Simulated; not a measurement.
Energy, volume and coordination in HfB₅C₂

The calculation used DFT PBE, scalar-relativistic, plane waves, PAW. All cells share a 420 eV cutoff and Γ-centred k meshes spaced at most about 0.3 Å⁻¹ (about 0.25 or finer for metals, 2π included). No spin polarisation.

All energies are static (0 K, no zero-point motion). Rows are sorted by volume; energies count from the lowest form computed. Coordination counts B or Hf atoms around C (for each partner element, those within 1.25 times its shortest distance or 1.15 times the sum of covalent radii, where it is the nearest in units of that sum or under 1.3; a slash parts the counts of unlike sites). The table shows 5 of 6 forms computed.

```
row  form    source  atoms  coordination  V (Å³/atom)  gap on mesh (eV)  ΔE (meV/atom)
  1  R-3m  invented      8           C 7          7.7                 0              ?
  2    Cm  invented      8         C 5/8          8.0                 0              0
  3  P4mm  invented      8         C 4/5          8.1                 0             48
  4    Cm  invented      8           C 5          9.3                 0              8
  5  Immm  invented      8           C 5          9.6                 0             33
```

The cell of row 1:

```cif
data_structure
_symmetry_space_group_name_H-M 'R-3m:H'
_symmetry_Int_Tables_number 166
_cell_length_a 2.9201
_cell_length_b 2.9201
_cell_length_c 25.1108
_cell_angle_alpha 90.000
_cell_angle_beta 90.000
_cell_angle_gamma 120.000
_cell_volume 185.43
loop_
_atom_site_label
_atom_site_type_symbol
_atom_site_symmetry_multiplicity
_atom_site_Wyckoff_symbol
_atom_site_fract_x
_atom_site_fract_y
_atom_site_fract_z
_atom_site_occupancy
Hf1 Hf 3 b 0.66667 0.33333 0.83333 1
B1 B 6 c 0.33333 0.66667 0.97632 1
B2 B 6 c 0.00000 0.00000 0.90483 1
B3 B 3 a 0.00000 0.00000 0.00000 1
C1 C 6 c 0.00000 0.00000 0.75671 1
```

Problem. Estimate the missing energy, and say where the row ranks.

Solution. 27 meV/atom, which puts it above row 4 and below row 5. Counting B or Hf atoms around C, row 1 has C 7 and the lowest form (row 2) has C 5/8. Row 1 and the lowest form (row 2) both hold B–B nets.

An observed structure of this formula, if there is one, may be missing.

The k mesh leaves some 4 meV/atom of noise in the energy of each metallic cell. Spin–orbit coupling, which can matter for Hf, is left out. Even the lowest of the cells shown lies +0.18 eV/atom against the elements. Cells relaxed within their symmetry can be saddle points. Some types were kept out of the candidates beforehand, so the set may lack a known form.

The estimated 27 meV/atom puts row 1 third of the five forms shown, though its lead over row 5 is too small to be firm. Energy follows neither density nor carbon coordination: the densest cell is not the lowest, the much more open row 4 lies only 8 meV/atom up, and rows 4 and 5 share C 5 yet differ in energy.

In row 1, Hf sits between nearly flat B–C honeycombs, much as it does between the boron nets of HfB₂, and each carbon also bonds to a boron in the adjacent boron slab. The shared in-plane lattice probably stretches the B–C bonds while squeezing the Hf layer, a strain that would offset part of the gain from dense packing. Compression should nevertheless favour this form over row 2.

HfB₂ and HfC are both strongly exothermic compounds, so a composition that lies above the elements has a large driving force to separate into diboride and boron- and carbon-rich phases. The ranking therefore orders hypothetical, at best metastable structures and does not identify a likely ground state.
